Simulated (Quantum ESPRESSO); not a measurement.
This Quantum ESPRESSO 7.5 run on Ca3OsC3 needs a look.

pw.in

```
&CONTROL
  calculation = 'scf'
  prefix = 'pwscf'
  outdir = './tmp'
  pseudo_dir = './pseudo'
  tprnfor = .true.
  tstress = .true.
  disk_io = 'low'
/
&SYSTEM
  ibrav = 0
  nat = 7
  ntyp = 3
  ecutwfc = 82
  nbnd = 39
  input_dft = 'pbe'
  occupations = 'smearing'
  smearing = 'mp'
  degauss = 0.00367493
  vdw_corr = 'grimme-d3'
  dftd3_version = 4
  nspin = 2
  noncolin = .true.
/
&ELECTRONS
  conv_thr = 1.4d-09
  electron_maxstep = 60
  mixing_beta = 0.5
/
ATOMIC_SPECIES
Ca    40.0780 Ca.upf
Os   190.2300 Os.upf
C     12.0110 C.upf
CELL_PARAMETERS angstrom
   3.4622175700    0.0000000000    0.0000000000
   0.0000000000    3.5073237600    0.0000000000
   0.0000000000    0.0000000000    8.6188877700
ATOMIC_POSITIONS crystal
Ca     0.0000000000    0.0000000000    0.0000000000
Ca     0.5000000000    0.5000000000    0.2669999900
Ca     0.5000000000    0.5000000000    0.7330000100
Os     0.0000000000    0.0000000000    0.5000000000
C      0.5000000000    0.5000000000    0.0000000000
C      0.0000000000    0.0000000000    0.3263000000
C      0.0000000000    0.0000000000    0.6737000000
K_POINTS automatic
8 8 3 0 0 0
```

Potentials or basis: PseudoDojo 0.4.1 SR PBEsol standard.

Launch:

```console
$ OMP_NUM_THREADS=1 pw.x -in pw.in > pw.out
```

pw.out:

```text
This program is part of the open-source Quantum ESPRESSO suite
     for quantum simulation of materials; please cite
         "P. Giannozzi et al., J. Phys.:Condens. Matter 21 395502 (2009);
         "P. Giannozzi et al., J. Phys.:Condens. Matter 29 465901 (2017);
         "P. Giannozzi et al., J. Chem. Phys. 152 154105 (2020);
     in publications or presentations arising from this work. More details at

 %%%%%%%%%%%%%%%%%%%%%%%%%%%%%%%%%%%%%%%%%%%%%%%%%%%%%%%%%%%%%%%%%%%%%%%%%%%%%%
     Error in routine iosys (1):
     noncolin .and. nspin==2 are conflicting flags
 %%%%%%%%%%%%%%%%%%%%%%%%%%%%%%%%%%%%%%%%%%%%%%%%%%%%%%%%%%%%%%%%%%%%%%%%%%%%%%

     stopping ...
```

Task: Diagnose the run.

Result: The program refused the input. The input holds a flaw that was put in on purpose: collinear and non-collinear spin both asked (nspin = 2; noncolin = yes).

Run time: the PBE+D3(BJ) band structure behind this (7 atoms in its input) lasted 0.02 s of wall time on one thread of AMD EPYC 9R14 (Zen 4). The host was shared, so the time is rough.
